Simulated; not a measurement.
Input

```yaml
crystal:
  lattice:
    - [3.9321760663, 0.0, 0.0]
    - [-1.9660880331, 3.4053643655, 0.0]
    - [0.0, 0.0, 6.4405319498]
  atoms:
    - { symbol: Sr, position: [0.3333333333, 0.6666666667, 0.25] }
    - { symbol: Sr, position: [0.6666666667, 0.3333333333, 0.75] }
hamiltonian:
  xc: lda
  pseudopotentials:
    kind: paw
    paw:
      Sr: "pseudopotentials/Sr.paw"
basis:
  ecutwfc: 420
  fft_grid_basis: typed
kpoints:
  mp_grid: { grid: [10, 10, 6], shift: [0, 0, 0] }
magnetization:
  spin_polarized: false
scf:
  occupations: { method: fermi_dirac, width: 0.1 }
  lower_state_search: "off"
output:
  stress: true
```

Terminal output

```
Warning: the record states the generating functional pbe (its physics header spells it `PBE`), which answers neither for hamiltonian.xc's functional nor for the lda family's — results may be inconsistent (PPs are generated against a specific XC)
Engine: dft, x86_64-unknown-linux-gnu
Pseudopotentials: kind: paw
Pseudopotential: Sr, paw, valence charge 10, recommended cutoff 420 eV (normal) 
Functional definition: SPW92
  exchange = slater_x
  correlation = pw_c
Crystal: 2 atoms, lattice volume = 86.242 Å³
Basis set: ecut = 420 eV, 1713 PW (Γ)
Bands: 14, of which v1, the nominal top of the filled ones, is band 10 counted from 1 (9 counted from 0)
Symmetry: 24 space group operations
Space group: P63/mmc (ITA 194), of the structure as read, at distance tolerance 4.4e-5 Å
k-points: 56 of 600
Non-local potential: Sr, projectors of the file, l = 0: 3, l = 1: 2, l = 2: 2
PAW form: soft (Blöchl's): semilocal exchange-correlation on the pseudo side does not see the compensation charge
PAW frozen core: Sr, regenerated for the run's functional, and the local potential with it (the file was generated under x = pbe(κ = 0.804, μ = 0.2195149727645171), c = pbe(β = 0.06672455060314922))
PAW one-centre angular grid: Sr, 110 points (default); XC on 64 Gauss nodes
Initial density: superposition of atomic densities (neutral atoms: chi_scale 0, normalization atom), corrected by the library's trained network
Initial wavefunctions: pseudopotential atomic-orbital guess
Functional: x = slater, c = lda
SCF iter   1: F=—  HF=-6888.598047 eV  |F-HF|=—  |Δ(HF+E_count)|=         —  Δρ=3.98e-3  dr2=6.60e-3  ethr=1.77e-3  ⟨swp⟩=7.6  Hψ=5589  notcnv=0
SCF iter   2: F=—  HF=-6888.597884 eV  |F-HF|=—  |Δ(HF+E_count)|=   1.63e-4  Δρ=2.04e-3  dr2=2.44e-3  ethr=3.30e-5  ⟨swp⟩=2.4  Hψ=1679  notcnv=0
SCF iter   3: F=—  HF=-6888.597672 eV  |F-HF|=—  |Δ(HF+E_count)|=   2.13e-4  Δρ=2.86e-4  dr2=1.33e-4  ethr=1.22e-5  ⟨swp⟩=1.2  Hψ=801  notcnv=0
SCF iter   4: F=—  HF=-6888.597649 eV  |F-HF|=—  |Δ(HF+E_count)|=   2.23e-5  Δρ=1.09e-4  dr2=4.11e-6  ethr=6.63e-7  ⟨swp⟩=2.2  Hψ=1008  notcnv=0
SCF iter   5: F=—  HF=-6888.597647 eV  |F-HF|=—  |Δ(HF+E_count)|=   2.54e-6  Δρ=3.51e-5  dr2=5.46e-7  ethr=2.06e-8  ⟨swp⟩=2.2  Hψ=1116  notcnv=0
SCF iter   6: F=-6888.597647 eV  HF=-6888.597647 eV  |F-HF|=3.02e-9  |Δ(HF+E_count)|=   1.27e-9  Δρ=2.91e-6  dr2=5.04e-9  ethr=5.00e-10  ⟨swp⟩=5.1  Hψ=2918  notcnv=0
SCF 1 converged in 6 iterations: F = -6888.597647 eV  dr2 = 5.04e-9
SCF converged after 6 iterations
Free energy (F): -6888.597647 eV
Harris-Foulkes:  -6888.597647 eV  (|F-HF|=3.02e-9)
Internal energy: -6888.515917 eV  (E = F + TS)
E sigma→0 (E₀):  -6888.556782 eV
Entropy (-TS):   -0.081730 eV (-40.865 meV/atom)
Fermi energy:    6.663587 eV
--- Per-component energies (eV) ---
  E_band       = -232.075157
  E_kinetic    = 487.756299
  E_local      = -1413.394080  (includes V_loc(G=0)·N_el)
  E_nonlocal   = 414.345821
  E_hartree    = 343.144408
  E_xc         = -340.553831
  E_vxc        = -320.217401  (∫ρ·V_xc dr)
  E_paw        = -5194.420653  (= ΣΔE_a)
  E_vpaw       = -86.853881  (= ΣTr[D̂ρ^β])
  E_aug_tail   = -0.000003  (compensation charges beyond the density's cutoff)
  E_ewald      = -1185.982147
  E_core_change = 0.588271  (= ΣΔE_core)
  E_smearing   = -0.081730  (= −TS)
  E_closure    = -0.000000  (closes the sum)
  Σ components = -6888.597647   (vs F -6888.597647, Δ=0.00e0)
--- Stress (GPa, compression-positive) ---
        1.919528       0.000000       0.000000
       -0.000000       1.919528       0.000000
        0.000000       0.000000       2.128429
  P = ⅓ Tr σ = 1.9892 GPa (19.892 kbar)
```

Timing: the run behind this (2 atoms in its input) needed 1.6 s (wall time) on 2 threads of Intel Xeon Platinum 8259CL (Skylake/Cascade Lake). The host was shared, and the program was a development build.
